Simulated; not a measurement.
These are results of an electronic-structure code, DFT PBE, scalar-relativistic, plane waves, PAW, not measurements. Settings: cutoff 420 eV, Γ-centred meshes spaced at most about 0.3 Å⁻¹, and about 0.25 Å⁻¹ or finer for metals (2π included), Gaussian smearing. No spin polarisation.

Temperature and zero-point effects are left out.

Two forms of In2SnTe2 were relaxed alike.

A. Space group P4/mmm (No. 123), tetragonal, a = 4.311 Å, c = 8.459 Å. Around In lie 4 In at 3.05 Å and 4 Te at 3.36 Å; around Sn lie 8 Te at 3.47 Å; Te has 1 Te at 3.31 Å, 4 In at 3.36 Å and 4 Sn at 3.47 Å.

B. Space group P-3m1 (No. 164), trigonal, a = 4.474 Å, c = 9.810 Å. Around In lie 3 Te at 3.18 Å and 3 In at 3.49 Å; Sn has 6 Te at 3.19 Å; Te is surrounded by 3 In at 3.18 Å and 3 Sn at 3.19 Å.

Question: Which form is favoured at zero pressure, and by what margin per atom?

Answer: B is lower, by 167 meV/atom. A has space group P4/mmm (No. 123), 31.4 Å³/atom and no gap on its mesh; B has space group P-3m1 (No. 164), 34.0 Å³/atom and no gap. Counting Te atoms around In and Sn (those within 1.25 times the shortest such distance or 1.15 times the sum of covalent radii; the shortest distance is added where it is long for a bond), A has In 4 from 3.4 Å, Sn 8 from 3.5 Å and B has In 3, Sn 6. The lower one is the more open, so pressure narrows the difference. Both come from invented guesses.

These runs have no spin–orbit coupling, which can matter for Te. Cells relaxed within their symmetry can be saddle points.
